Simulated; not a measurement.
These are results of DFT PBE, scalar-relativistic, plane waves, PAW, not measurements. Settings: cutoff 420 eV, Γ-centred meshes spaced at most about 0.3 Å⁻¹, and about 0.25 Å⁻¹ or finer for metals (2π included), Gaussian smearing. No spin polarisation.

Each guess is relaxed in cell and atoms at zero pressure, on a coarse mesh first where it starts far from rest and then on a converged one. The steps can't lower the symmetry of the start, but it can rise. Energies are static (0 K, no zero-point motion).

Two unrelaxed guesses for SiB₃W:

Guess 1.

```xyz
5
Lattice="3.6979 0.0000 0.0000 0.0000 3.6979 0.0000 0.0000 0.0000 3.6979" Properties=species:S:1:pos:R:3 pbc="T T T"
Si    0.0000    0.0000    0.0000
B     0.0000    1.8489    1.8489
B     1.8489    1.8489    0.0000
B     1.8489    0.0000    1.8489
W     1.8489    1.8489    1.8489
```

Guess 2.

```xyz
5
Lattice="3.3567 0.0000 0.0000 -1.6784 2.9070 0.0000 0.0000 0.0000 6.3206" Properties=species:S:1:pos:R:3 pbc="T T T"
Si    0.0000    0.0000    0.0000
B     1.6784    0.0000    0.0000
B    -0.8392    1.4535    0.0000
B     0.8392    1.4535    0.0000
W     0.0000    0.0000    3.1603
```

Question: Where do they end, and which end is lower?

Answer: Guess 1 ends lower, by 0.31 eV/atom. Guess 1: Pm-3m at 10.1 Å³/atom → Pm-3m (antiperovskite type) at 14.7 Å³/atom; Guess 2: P6/mmm at 12.3 Å³/atom → P6/mmm at 12.3 Å³/atom. The shortest distance is 2.10 Å (B–W) in the end of guess 1 and 1.96 Å (Si–B and B–B) in the end of guess 2. The end of guess 2 holds B–B nets (shortest 1.96 Å); in the end of guess 1 the shortest B–B distance is 2.96 Å. End of guess 1. Conventional cell: a = 4.192 Å. Si is surrounded by 12 B at 2.96 Å (long contacts); around B lie 2 W at 2.10 Å, 4 Si at 2.96 Å and 8 B at 2.96 Å; around W lie 6 B at 2.10 Å. End of guess 2. Conventional cell: a = 3.918 Å, c = 4.631 Å. Around Si lie 6 B at 1.96 Å and 2 W at 2.32 Å; B is surrounded by 4 B at 1.96 Å and 2 Si at 1.96 Å; W is surrounded by 2 Si at 2.32 Å and 12 B at 3.03 Å.

Cells without such a test can be saddle points. Shaken at random and relaxed again, the end of guess 2 falls into a cell with space group P1 (No. 1), 1.43 eV/atom lower and the lowest form computed, so it is a saddle point or a shallow minimum. Even the lowest of the cells shown lies +1.50 eV/atom against the elements. Spin–orbit coupling, which can matter for W, is left out. Some types were kept out of the candidates beforehand, so the set may lack a known form.
